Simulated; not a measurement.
System: CeB2C2 (parent space group No. 127, strained and rattled), 10 atoms in the cell.

All numbers below come from an electronic-structure code, PBE, all-electron LAPW, point nucleus.

k-mesh 3×2×2 Γ-centred; Fermi–Dirac smearing of 0.15 eV; no spin polarisation; no spin–orbit coupling.

```xyz
10
Lattice="-0.0151 0.0173 3.8502 5.4525 -0.0221 -0.0213 -0.0221 5.3802 0.0244" Properties=species:S:1:pos:R:3:forces:R:3 pbc="T T T" pressure_GPa=-2.68
Ce    4.1058    1.6748    3.0176   -0.7112   -0.0204   -0.0460
Ce    1.2495    4.4512    3.0389    0.3427   -0.7603    0.0377
B     4.7294    5.0728    1.0972    1.5109   -0.7234   -0.1883
B     0.5660    2.3499    1.1021    0.4396    0.3748    0.1149
B     3.2370    3.6354    1.1391    0.5244   -2.0044   -0.4636
B     2.0639    0.9649    1.1252    1.0060   -3.2652   -0.2260
C     4.9624    3.4119    1.0512   -1.7458    1.3270    0.3186
C     0.4653    0.7607    1.0833   -1.0884   -0.2425    0.1297
C     2.1698    2.4383    1.1252    1.2486    4.1603   -0.0529
C     3.1781    5.1976    1.0595   -1.5269    1.1541    0.3758
```

Forces are in eV/Å.

```yaml
Largest_force: 4.344 eV/Å on C9
```

The k-mesh is coarse, so these values belong to this mesh and can lie far from the converged ones. The open f shell is treated without spin here, so this is a model state and not the ground state.
